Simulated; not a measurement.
Method: DFT PBE, scalar-relativistic, plane waves, PAW. All cells share a 420 eV cutoff and Γ-centred k meshes spaced about 0.3 Å⁻¹ or finer (0.25 for metals, 2π included). No spin polarisation.

Relaxed forms of LuH3:

Cell 1.

Space group Pm-3n (No. 223). a = 4.009 Å, b = 4.009 Å, c = 4.009 Å, α = 90.00°, β = 90.00°, γ = 90.00°
| atom | site | symmetry | x | y | z |
| --- | --- | --- | --- | --- | --- |
| Lu | 2a | m-3. | 0.5000 | 0.5000 | 0.5000 |
| H | 6c | -4m.2 | 0.0000 | 0.5000 | 0.7500 |

Cell 2.

Space group P6_3/mmc (No. 194). a = 3.547 Å, b = 3.547 Å, c = 6.385 Å, α = 90.00°, β = 90.00°, γ = 120.00°
| atom | site | symmetry | x | y | z |
| --- | --- | --- | --- | --- | --- |
| Lu | 2c | -6m2 | 0.3333 | 0.6667 | 0.2500 |
| H | 2b | -6m2 | 0.0000 | 0.0000 | 0.2500 |
| H | 4f | 3m. | 0.3333 | 0.6667 | 0.5923 |

Problem. Order them by Kohn–Sham gap, widest first, and say which is lowest in energy.

Solution. Gaps on the mesh: 0.47 eV for cell 1, none for cell 2. Lowest in energy is cell 2; cell 1 lies 64 meV/atom higher. The widest gap doesn't belong to the lowest form. Counting H atoms around Lu (those within 1.25 times the shortest such distance or 1.15 times the sum of covalent radii, 1.27 where that leaves under three): cell 1 (A15 type, Pm-3n, 8.1 Å³/atom) has Lu 12; cell 2 (anti-Na3As type, P6_3/mmc, 8.7 Å³/atom) has Lu 11.

Gaps are read on each cell's k mesh and can be smaller between its points; Kohn–Sham gaps at this level usually fall short of measured ones, and a small gap can close altogether. With hydrogen, zero-point motion can shift such differences by 10 meV/atom or more. With atoms moved at random, cell 1 and cell 2 came back. Some candidate types were left out of the draw beforehand, so a known form may be missing.

Wall-clock times, where recorded: PBE cell relaxation (2 runs, 8 atoms), 21 to 28 s each on one thread; PBE phonon run, 1.8 min on 3 threads. They ran on AMD EPYC 9R45 (Zen 5). Launch command of the longest: `dft run input.yaml --threads 3 --pin off --max-ram 7680MiB --backend cpu --events-out ev --progress --plain --runs-dir out`. Each time covers all that its run computed. The hosts were shared with other jobs. The program was a development build.
